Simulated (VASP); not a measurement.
Crystal: ZnP.

```
Zn P
1.0
     3.41939    0.00000    0.00000
     0.00000    3.41939    0.00000
     0.00000    0.00000    3.41939
Zn P
1 1
Direct
  0.00000 0.00000 0.00000
  0.50000 0.50000 0.50000
```

The cell was built by a generator and needn't be a form met in nature.

Base run:

- Program: VASP 6.6.1
- Functional: SCAN
- Potentials or basis: VASP PAW PBE potentials, release 64 (Zn, P)
- Cutoff: 520 eV
- k mesh: 8 × 8 × 8
- Occupations: fermi-dirac, width 0.05 eV
- Spin: no spin polarisation

Its results: pressure -13.9 GPa.

After a change of settings the same cell gave: pressure -10.1 GPa. Which change was it?
A. functional from SCAN to LDA; potentials or basis from VASP PAW PBE potentials, release 64 (Zn, P) to VASP PAW LDA potentials, release 64 (Zn, P)
B. functional from SCAN to RPBE
C. functional from SCAN to PBE
D. functional from SCAN to AM05

B.

Caveats: the PAW data sets were made with another functional, which shifts forces and pressure a little.

Timing: 12 timed runs behind this (inputs of 2 atoms) took 24 s to 2.3 min of wall time each (median 26 s), on one MPI rank of Intel Xeon Platinum 8488C (Sapphire Rapids). The hosts were shared with other jobs, which can slow a run.
